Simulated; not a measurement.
Theory: DFT PBE, scalar-relativistic, plane waves, PAW. All cells share a 420 eV cutoff and Γ-centred k meshes spaced about 0.3 Å⁻¹ or finer (0.25 for metals, 2π included). No spin polarisation.

These are static total energies at zero pressure.

Two forms of Ga2SnSe4 were relaxed alike.

A.

```cif
data_structure
_symmetry_space_group_name_H-M 'P-42m'
_symmetry_Int_Tables_number 111
_cell_length_a 5.5683
_cell_length_b 5.5683
_cell_length_c 6.9117
_cell_angle_alpha 90.000
_cell_angle_beta 90.000
_cell_angle_gamma 90.000
_cell_volume 214.30
loop_
_atom_site_label
_atom_site_type_symbol
_atom_site_symmetry_multiplicity
_atom_site_Wyckoff_symbol
_atom_site_fract_x
_atom_site_fract_y
_atom_site_fract_z
_atom_site_occupancy
Ga1 Ga 2 f 0.00000 0.50000 0.50000 1
Sn1 Sn 1 a 0.00000 0.00000 0.00000 1
Se1 Se 4 n 0.27223 0.27223 0.28575 1
```

B.

```cif
data_structure
_symmetry_space_group_name_H-M 'I4/m'
_symmetry_Int_Tables_number 87
_cell_length_a 7.9157
_cell_length_b 7.9157
_cell_length_c 6.3288
_cell_angle_alpha 90.000
_cell_angle_beta 90.000
_cell_angle_gamma 90.000
_cell_volume 396.55
loop_
_atom_site_label
_atom_site_type_symbol
_atom_site_symmetry_multiplicity
_atom_site_Wyckoff_symbol
_atom_site_fract_x
_atom_site_fract_y
_atom_site_fract_z
_atom_site_occupancy
Ga1 Ga 4 d 0.00000 0.50000 0.25000 1
Sn1 Sn 2 b 0.00000 0.00000 0.50000 1
Se1 Se 8 h 0.82422 0.65876 0.50000 1
```

Task: Which form is favoured at zero pressure, and by what margin per atom?

Result: B is lower, by 9 meV/atom. A has space group P-42m (No. 111), 30.6 Å³/atom and a gap of 0.28 eV on its mesh; B has space group I4/m (No. 87), 28.3 Å³/atom and a gap of 0.40 eV. Counting Se atoms around Ga and Sn (those within 1.25 times the shortest such distance or 1.15 times the sum of covalent radii, 1.27 where that leaves under three), A and B both have Ga 4, Sn 4. The denser one is the lower, and pressure would at first widen the difference. Both come from trial cells of a structure search, whose lowest cell (I4, 27.4 Å³/atom) lies 65 meV/atom below the lower of the two.

Kohn–Sham gaps at this level usually fall short of measured ones. Small gaps are read on the mesh alone, and bands can cross between its points. Cells relaxed within their symmetry can be saddle points. Some structure types and database cells were kept out of the candidates from the start, so a known form may be missing.

Time and hardware: 3 of the runs behind this (PBE cell relaxation; inputs of 7 atoms) took 2.6 to 5 min of wall time each, on one thread of Intel Xeon Platinum 8259CL (Skylake/Cascade Lake). Launch command: `dft run input.yaml --threads 1 --pin off --max-ram 2560MiB --backend cpu --events-out ev --progress --plain --runs-dir out`. The hosts were shared with other jobs. The program was a development build.
